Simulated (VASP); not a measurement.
# SiO (P-6m2) in VASP: further runs

The runs below take SiO through single point, relaxation of cell and atoms, with PBEsol.

Program: VASP 6.6.1. These are calculated values, not measurements. Logs are shortened: lines on timing, memory, paths and dates and some standing lists are left out, and cuts for length are marked.

**1. Starting point**

It takes space group P-6m2 (No. 187, hexagonal). The conventional cell has a = 2.666 Å, b = 2.666 Å, c = 3.092 Å, α = 90.00°, β = 90.00°, γ = 120.00°. Si (site symmetry -6m2) is surrounded by 6 O at 2.18 Å. O (site symmetry -6m2) is surrounded by 6 Si at 2.18 Å.

The cell comes from a database or a generator and needn't be the stable form of this composition.

**2. Single point, PBEsol**

INCAR

```
ALGO     = Normal         # electronic algorithm
EDIFF    = 1E-7           # SCF threshold, eV
ENCUT    = 520            # plane-wave cutoff, eV
GGA      = PS             # functional
ISIF     = 2              # what is computed and relaxed
ISMEAR   = 0              # smearing method
LASPH    = T              # aspherical terms in the spheres
LCHARG   = F              # write CHGCAR
LREAL    = F              # projectors in reciprocal space
LWAVE    = F              # write WAVECAR
NBANDS   = 12             # bands
NELM     = 100            # most SCF steps
PREC     = Accurate       # precision mode
SIGMA    = 0.1            # smearing width, eV
```

KPOINTS

```
k-points
0
Gamma
  18 18 14
```

POSCAR

```
SiO
1.0
    2.6663133633      0.0000000000      0.0000000000
   -1.3331566816      2.3090951071      0.0000000000
    0.0000000000      0.0000000000      3.0919855593
Si O
1 1
Direct
    0.6666666667      0.3333333333      0.0000000000
    0.0000000000      0.0000000000      0.5000000000
```

Potentials or basis: VASP PAW PBE potentials, release 64 (Si, O).

On the command line:

```bash
$ cat potpaw_PBE.64/Si/POTCAR potpaw_PBE.64/O/POTCAR > POTCAR
$ mpirun -np 1 vasp_std > vasp.out
```

OUTCAR:

```text
EDIFF = 1E-7
   ENCUT = 520
   GGA = PS
   ISIF = 2
   ISMEAR = 0
   LASPH = T
   LREAL = F
   NELM = 100
   PREC = Accurate

 ion  position               nearest neighbor table
   1  0.667  0.333  0.000-   2 2.18   2 2.18   2 2.18   2 2.18   2 2.18   2 2.18
   2  0.000  0.000  0.500-   1 2.18   1 2.18   1 2.18   1 2.18   1 2.18   1 2.18

  LATTYP: Found a hexagonal cell.
 ALAT       =     2.6663133633
 C/A-ratio  =     1.1596482251

  Lattice vectors:

 A1 = (   2.6663133633,   0.0000000000,   0.0000000000)
 A2 = (  -1.3331566816,   2.3090951071,   0.0000000000)
 A3 = (   0.0000000000,   0.0000000000,   3.0919855593)

Analysis of symmetry for initial positions (statically):
=====================================================================
 Subroutine PRICEL returns:
 Original cell was already a primitive cell.

 Routine SETGRP: Setting up the symmetry group for a
 hexagonal supercell.

 Subroutine GETGRP returns: Found 12 space group operations
 (whereof 12 operations were pure point group operations)
 out of a pool of 24 trial point group operations.

The static configuration has the point symmetry D_3h.

Analysis of symmetry for dynamics (positions and initial velocities):
=====================================================================
 Subroutine PRICEL returns:
 Original cell was already a primitive cell.

 Routine SETGRP: Setting up the symmetry group for a
 hexagonal supercell.

 Subroutine GETGRP returns: Found 12 space group operations
 (whereof 12 operations were pure point group operations)
 out of a pool of 24 trial point group operations.

The dynamic configuration has the point symmetry D_3h.

 Subroutine INISYM returns: Found 12 space group operations
 (whereof 12 operations are pure point group operations),
 and found     1 'primitive' translations

----------------------------------------------------------------------------------------

                                     Primitive cell

  volume of cell :      19.0366

  direct lattice vectors                    reciprocal lattice vectors
     2.666313363  0.000000000  0.000000000     0.375049690  0.216535039  0.000000000
    -1.333156682  2.309095107  0.000000000     0.000000000  0.433070079  0.000000000
     0.000000000  0.000000000  3.091985559     0.000000000  0.000000000  0.323416776

  length of vectors
     2.666313363  2.666313363  3.091985559     0.433070079  0.433070079  0.323416776

  position of ions in fractional coordinates (direct lattice)
     0.666666667  0.333333333  0.000000000
     0.000000000  0.000000000  0.500000000

  ion indices of the primitive-cell ions
   primitive index   ion index
                 1           1
                 2           2

----------------------------------------------------------------------------------------

 KPOINTS: k-points

Automatic generation of k-mesh.
 Grid dimensions read from file:
 generate k-points for:   18   18   14

 Generating k-lattice:

  Cartesian coordinates                     Fractional coordinates (reciprocal lattice)
     0.020836094  0.012029724  0.000000000     0.055555556  0.000000000  0.000000000
     0.000000000  0.024059449  0.000000000     0.000000000  0.055555556  0.000000000
     0.000000000  0.000000000  0.023101198     0.000000000  0.000000000  0.071428571

  Length of vectors
     0.024059449  0.024059449  0.023101198

  Shift w.r.t. Gamma in fractional coordinates (k-lattice)
     0.000000000  0.000000000  0.000000000

 Subroutine IBZKPT returns following result:
 ===========================================

 Found    296 irreducible k-points:

 Following reciprocal coordinates:
            Coordinates               Weight
  0.000000  0.000000  0.000000      1.000000
  0.055556  0.000000  0.000000      6.000000
  0.111111  0.000000  0.000000      6.000000
  0.166667  0.000000  0.000000      6.000000
  0.222222  0.000000  0.000000      6.000000
  0.277778  0.000000  0.000000      6.000000
[... 16 lines left out ...]
  0.333333  0.111111  0.000000     12.000000
  0.388889  0.111111  0.000000     12.000000
 [... further k-points ...]
   k-points           NKPTS =    296   k-points in BZ     NKDIM =    296   number of bands    NBANDS=     12
   number of dos      NEDOS =    301   number of ions     NIONS =      2
   total plane-waves  NPLWV =   9600
   dimension x,y,z NGX =    20 NGY =   20 NGZ =   24
   dimension x,y,z NGXF=    40 NGYF=   40 NGZF=   48
   ions per type =               1   1
   NGX,Y,Z   is equivalent  to a cutoff of  12.47, 12.47, 12.90 a.u.
   NGXF,Y,Z  is equivalent  to a cutoff of  24.94, 24.94, 25.81 a.u.
 SYSTEM =  unknown system
   PREC   = accura    normal or accurate (medium, high low for compatibility)
   ISTART =      0    job   : 0-new  1-cont  2-samecut
   ICHARG =      2    charge: 1-file 2-atom 10-const
   ISPIN  =      1    spin polarized calculation?
   LNONCOLLINEAR =      F non collinear calculations
   LSORBIT =      F    spin-orbit coupling
   LASPH  =      T    aspherical Exc in radial PAW
   ENCUT  =  520.0 eV  38.22 Ry    6.18 a.u.   4.96  4.96  5.75*2*pi/ulx,y,z
   NELM   =    100;   NELMIN=  2; NELMDL= -5     # of ELM steps
   EDIFF  = 0.1E-06   stopping-criterion for ELM
   LREAL  =      F    real-space projection
   EDIFFG = 0.1E-05   stopping-criterion for IOM
   NSW    =      0    number of steps for IOM
   IBRION =     -1    ionic relax: 0-MD 1-quasi-New 2-CG
   NFREE  =      0    steps in history (QN), initial steepest desc. (CG)
   ISIF   =      2    stress and relaxation
   ISYM   =      2    0-nonsym 1-usesym 2-fastsym
   POTIM  = 0.5000    time-step for ionic-motion
   TEBEG  =    0.0;   TEEND  =   0.0 temperature during run
   PSTRESS=    0.0 pullay stress
   NELECT =      10.0000    total number of electrons
   NUPDOWN=      -1.0000    fix difference up-down
   EMIN   =  10.00;   EMAX   =-10.00  energy-range for DOS
   EFERMI =   0.00;   METHOD = LEGACY
   ISMEAR =     0;   SIGMA  =   0.10  broadening in eV -4-tet -1-fermi 0-gaus
   EFERMI_NEDOS =   21; number of points for ismear=-14 and -15
   IALGO  =     38    algorithm
   IMIX   =      4    mixing-type and parameters
     AMIX     =   0.40;   BMIX     =  1.00
     AMIX_MAG =   1.60;   BMIX_MAG =  1.00
  volume/ion in A,a.u.               =       9.52        64.23
  Fermi-wavevector in a.u.,A,eV,Ry     =   1.320925  2.496185 23.740012  1.744842
  Thomas-Fermi vector in A             =   2.450716
   LORBIT       =      0    0 simple, 1 ext, 2 COOP (PROOUT), +10 PAW based schemes
   GGA     = PS    functional components
   LHFCALC =     F    Hartree Fock is set to
   AEXX    =    0.0000 exact exchange contribution
   IVDW    =     0    specifies the selected vdW correction
   LEPSILON=     F    determine dielectric tensor
   LRPA    =     F    only Hartree local field effects (RPA)
 non-spin polarized calculation
 Gauss-broadening in eV      SIGMA  =   0.10
  energy-cutoff  :      520.00
  volume of cell :       19.04
 maximum number of plane-waves:       531
 NGX is ok and might be reduce to    20
   NGX =  9   NGY =  9   NGZ = 11

 number of electron      10.0000000 magnetization

 Free energy of the ion-electron system (eV)
  ---------------------------------------------------
  ext. energy  EPLUGINS =         0.00000000
  ---------------------------------------------------
  free energy    TOTEN  =       -12.09242531 eV

  energy without entropy =      -12.09103736  energy(sigma->0) =      -12.09173134

 E-fermi :  10.1784     XC(G=0): -12.2397

 val. band max:       10.1412184862   @ k =   0.2778   0.2222   0.5000
 cond. band min:      10.2044502396   @ k =   0.4444   0.0556   0.1429
 fundamental gap:      0.0632317534
 Fermi energy:        10.1783902794

 k-point     1 :       0.0000    0.0000    0.0000
  band No.  band energies     occupation
      1     -11.6201      2.00000
      2       2.7995      2.00000
      3       3.1370      2.00000
      4       7.2275      2.00000
      5       7.2275      2.00000
      6      17.2065      0.00000
      7      18.7817      0.00000
      8      20.1219      0.00000
      9      20.1219      0.00000
     10      24.5548      0.00000
     11      24.5548      0.00000
     12      26.6653      0.00000

 k-point     2 :       0.0556    0.0000    0.0000
  band No.  band energies     occupation
      1     -11.5699      2.00000
      2       2.7870      2.00000
      3       3.1829      2.00000
      4       7.1122      2.00000
      5       7.1818      2.00000
      6      17.2304      0.00000
      7      18.6967      0.00000
      8      19.7541      0.00000
      9      20.0460      0.00000
     10      24.2100      0.00000
     11      24.7916      0.00000
     12      27.4906      0.00000

 k-point     3 :       0.1111    0.0000    0.0000
  band No.  band energies     occupation
      1     -11.4223      2.00000
      2       2.7242      2.00000
      3       3.3178      2.00000
      4       6.8308      2.00000
      5       7.0529      2.00000
      6      17.0740      0.00000
      7      18.4473      0.00000
      8      19.0944      0.00000
      9      19.8525      0.00000
     10      23.7463      0.00000
     11      25.4625      0.00000
     12      29.1237      0.00000

 k-point     4 :       0.1667    0.0000    0.0000
  band No.  band energies     occupation
      1     -11.1852      2.00000
      2       2.5391      2.00000
      3       3.5337      2.00000
      4       6.5459      2.00000
      5       6.8628      2.00000
      6      16.3324      0.00000
      7      18.0498      0.00000
      8      18.7489      0.00000
      9      19.6047      0.00000
     10      23.5392      0.00000
     11      26.4912      0.00000
     12      28.0184      0.00000

 k-point     5 :       0.2222    0.0000    0.0000
  band No.  band energies     occupation
      1     -10.8731      2.00000
      2       2.1581      2.00000
      3       3.8160      2.00000
      4       6.4300      2.00000
      5       6.6406      2.00000
      6      15.2523      0.00000
      7      17.5338      0.00000
      8      18.4598      0.00000
      9      19.3497      0.00000
     10      23.7815      0.00000
     11      26.8732      0.00000
     12      27.8105      0.00000
[... 228 lines left out ...]
      1     -10.3956      2.00000
      2       1.5486      2.00000
      3       4.2444      2.00000
      4       5.7376      2.00000
      5       6.9487      2.00000
      6      14.2974      0.00000
      7      16.6919      0.00000
      8      16.8592      0.00000
      9      20.4363      0.00000
     10      24.4407      0.00000
     11      24.7068      0.00000
     12      28.5178      0.00000

 k-point    22 :       0.2778    0.1111    0.0000
  band No.  band energies     occupation
      1     -10.0329      2.00000
      2       0.9912      2.00000
      3       4.5653      2.00000
      4       5.3687      2.00000
      5       7.3750      2.00000
      6      13.3675      0.00000
      7      16.1551      0.00000
      8      16.3431      0.00000
      9      20.4017      0.00000
     10      23.8019      0.00000
     11      25.1666      0.00000
     12      28.3846      0.00000

 k-point    23 :       0.3333    0.1111    0.0000
  band No.  band energies     occupation
      1      -9.7066      2.00000
      2       0.4790      2.00000
      3       4.8502      2.00000
      4       5.0842      2.00000
      5       7.9007      2.00000
      6      12.4885      0.00000
      7      15.7666      0.00000
      8      15.8932      0.00000
      9      20.2580      0.00000
     10      23.1468      0.00000
     11      26.0242      0.00000
     12      28.1783      0.00000

 k-point    24 :       0.3889    0.1111    0.0000
  band No.  band energies     occupation
      1      -9.4746      2.00000
      2       0.1165      2.00000
      3       4.9067      2.00000
      4       5.0499      2.00000
      5       8.4053      2.00000
      6      11.7746      0.00000
      7      15.5316      0.00000
      8      15.5823      0.00000
      9      20.1317      0.00000
     10      22.7537      0.00000
     11      26.7227      0.00000
     12      28.0477      0.00000

 [... further k-points ...]
[... 5 lines left out ...]
  --------------------------------------------------------------------------------------
  -------------------------------------------------------------------------------------
  Total        0.0151451      0.0151451      0.0398283      0.0000000      0.0000000      0.0000000
  in kB        1.2746556      1.2746556      3.3520567      0.0000000      0.0000000      0.0000000
  external PRESSURE =       1.9671226 kB  Pullay stress =       0.0000000 kB

 VOLUME and BASIS-vectors are now :
 -----------------------------------------------------------------------------
  energy-cutoff  :      520.00
  volume of cell :       19.04
      direct lattice vectors                 reciprocal lattice vectors
     2.666313363  0.000000000  0.000000000     0.375049690  0.216535039  0.000000000
    -1.333156682  2.309095107  0.000000000     0.000000000  0.433070079  0.000000000
     0.000000000  0.000000000  3.091985559     0.000000000  0.000000000  0.323416776

 POSITION                                       TOTAL-FORCE (eV/Angst)
 -----------------------------------------------------------------------------------
      1.33316      0.76970      0.00000        -0.000000      0.000000      0.000000
      0.00000      0.00000      1.54599         0.000000     -0.000000      0.000000
 -----------------------------------------------------------------------------------
    total drift:                                0.000000     -0.000000     -0.000000

  FREE ENERGIE OF THE ION-ELECTRON SYSTEM (eV)
  ---------------------------------------------------
  free  energy   TOTEN  =       -12.0924253137 eV

  energy  without entropy=      -12.0910373605  energy(sigma->0) =      -12.09173134
```

Run time: 27 s. Hardware: 1 thread of AMD EPYC 9R45 (Zen 5), shared host; peak memory 0.14 GiB.

Results:

```
Free energy            : -12.0924 eV
Pressure               : 0.2 GPa
Band gap on the k mesh : none (metal or under the smearing width)
```

Stress tensor (GPa, compression positive):
```
0.13 0.00 0.00
0.00 0.13 0.00
0.00 0.00 0.34
```

Levels at points of the mesh, in eV from the Fermi level:
```csv
k point,band 3,band 4,band 5,band 6,band 7,band 8
"(0.00, 0.00, 0.00)",-7.04,-2.95,-2.95,7.03,8.60,9.94
"(0.50, 0.00, 0.00)",-5.12,-4.26,-2.28,1.19,5.16,6.33
"(0.00, 0.00, 0.50)",-2.64,-2.64,1.11,2.61,10.79,10.79
"(0.50, 0.00, 0.50)",-8.35,-4.93,-3.72,3.14,5.87,5.96
```

Caveat: the PAW data sets were made with another functional, which shifts forces and pressure a little.

**3. Relaxation of cell and atoms, PBEsol**

INCAR

```
SYSTEM = SiO
  ALGO = Fast
  EDIFF = 1E-6
  EDIFFG = -0.005
  ENCUT = 600
  GGA = PS
  IBRION = 2
  ISIF = 3
  ISMEAR = 0
  LASPH = .True.
  LCHARG = .False.
  LREAL = .False.
  LWAVE = .False.
  NELM = 100
  NSW = 100
  PREC = Accurate
  SIGMA = 0.1
```

KPOINTS

```
k-points
0
Gamma
  18 18 14
  0 0 0
```

POSCAR

```
SiO
1.0
    2.6687913637      0.0000000000      0.0000000000
   -1.3343956818      2.3112411184      0.0000000000
    0.0000000000      0.0000000000      3.0896833081
Si O
1 1
Direct
    0.6666666667      0.3333333333      0.0000000000
    0.0000000000      0.0000000000      0.5000000000
```

Potentials or basis: VASP PAW PBE potentials, release 64 (Si, O).

On the command line:

```bash
$ cat potpaw_PBE.64/Si/POTCAR potpaw_PBE.64/O/POTCAR > POTCAR
$ mpirun -np 1 vasp_std > vasp.out
```

Run time: 68 s. Hardware: 1 thread of AMD EPYC 9R45 (Zen 5), shared host; peak memory 0.16 GiB.

Results (log left out):

| Item | Value |
| --- | --- |
| Free energy | -12.0943 eV |
| Relaxed volume | 9.52 Å³/atom |
| Relaxed cell | a = 2.666 Å, b = 2.666 Å, c = 3.093 Å, α = 90.00°, β = 90.00°, γ = 120.00° |
| Space group after relaxing (to 0.05 Å) | P-6m2 (No. 187) |
| Energy gained by relaxing | 0.0 meV/atom |
| Ionic steps | 4 |
| Pressure after relaxing | 0.0 GPa |
| Band gap on the k mesh | none (metal or under the smearing width) |

Final structure:
```xyz
2
Lattice="2.6662 0.0000 0.0000 -1.3331 2.3090 0.0000 0.0000 0.0000 3.0931" Properties=species:S:1:pos:R:3 pbc="T T T"
Si    1.3331    0.7697    0.0000
O     0.0000    0.0000    1.5466
```

Levels at points of the mesh, in eV from the Fermi level:
```csv
k point,band 2,band 3,band 4,band 5,band 6,band 7,band 8,band 9
"(0.00, 0.00, 0.00)",-7.38,-7.04,-2.94,-2.94,7.04,8.60,9.95,9.95
"(0.50, 0.00, 0.00)",-10.38,-5.11,-4.25,-2.28,1.18,5.16,6.34,8.47
"(0.00, 0.00, 0.50)",-13.55,-2.64,-2.64,1.11,2.61,10.80,10.80,12.54
"(0.50, 0.00, 0.50)",-9.16,-8.34,-4.93,-3.71,3.14,5.87,5.96,10.84
```

Caveat: the PAW data sets were made with another functional, which shifts forces and pressure a little.

**4. Single point, PBEsol**

INCAR

```
SYSTEM = SiO
ALGO = Normal ; EDIFF = 1E-6
ENCUT = 520 ; GGA = PS
ISIF = 2 ; ISMEAR = -1
LASPH = .TRUE. ; LCHARG = .TRUE.
LELF = .TRUE. ; LREAL = .FALSE.
LVHAR = .TRUE. ; LWAVE = .FALSE.
NBANDS = 12 ; NELM = 100
PREC = Accurate ; SIGMA = 0.15
```

KPOINTS

```
k-points
0
G
  18 18 14
  0 0 0
```

POSCAR

```
SiO
1.0
    2.6678359040      0.0000000000      0.0000000000
   -1.3339179520      2.3104136660      0.0000000000
    0.0000000000      0.0000000000      3.0921276376
Si O
1 1
Direct
    0.6666666667      0.3333333333      0.0000000000
    0.0000000000      0.0000000000      0.5000000000
```

On the command line:

```bash
$ cat potpaw_PBE.64/Si/POTCAR potpaw_PBE.64/O/POTCAR > POTCAR
$ mpirun -np 1 vasp_std > vasp.out
```

Wall time 25 s (1 thread of AMD EPYC 9R45 (Zen 5), shared host); peak memory 0.14 GiB.

It converged, with:

* Free energy: -12.1035 eV
* Pressure: 0.2 GPa
* Band gap on the k mesh: none (metal or under the smearing width)

Stress tensor (GPa, compression positive):
```
0.14 0.00 0.00
0.00 0.14 0.00
0.00 0.00 0.33
```

Levels at points of the mesh, in eV from the Fermi level:
```
           k point  band 2  band 3  band 4  band 5  band 6  band 7  band 8  band 9
(0.00, 0.00, 0.00)   -7.38   -7.04   -2.96   -2.96    7.01    8.59    9.92    9.92
(0.50, 0.00, 0.00)  -10.39   -5.12   -4.27   -2.28    1.18    5.15    6.33    8.45
(0.00, 0.00, 0.50)  -13.54   -2.65   -2.65    1.10    2.59   10.77   10.77   12.52
(0.50, 0.00, 0.50)   -9.17   -8.35   -4.93   -3.73    3.13    5.86    5.94   10.84
```

Caveat: the PAW data sets were made with another functional, which shifts forces and pressure a little.

**5. Overview**

| task | cell | cutoff (eV) | smearing | gap on the mesh (eV) | pressure (GPa) |
| --- | --- | --- | --- | --- | --- |
| single point | P-6m2, 9.52 Å³/atom | 520 | gaussian 0.1 eV | none | 0.2 |
| relaxation of cell and atoms | relaxed | 600 | gaussian 0.1 eV | none | 0.0 |
| single point | P-6m2, 9.53 Å³/atom | 520 | fermi-dirac 0.15 eV | none | 0.2 |

Alike in all rows: level PBEsol; potentials or basis VASP PAW PBE potentials, release 64 (Si, O); no spin polarisation; k mesh 18 × 18 × 14.

Caveats: the PAW data sets were made with another functional, which shifts forces and pressure a little.

Total energies depend on the potentials used, so only differences within one code and one set of settings carry meaning.
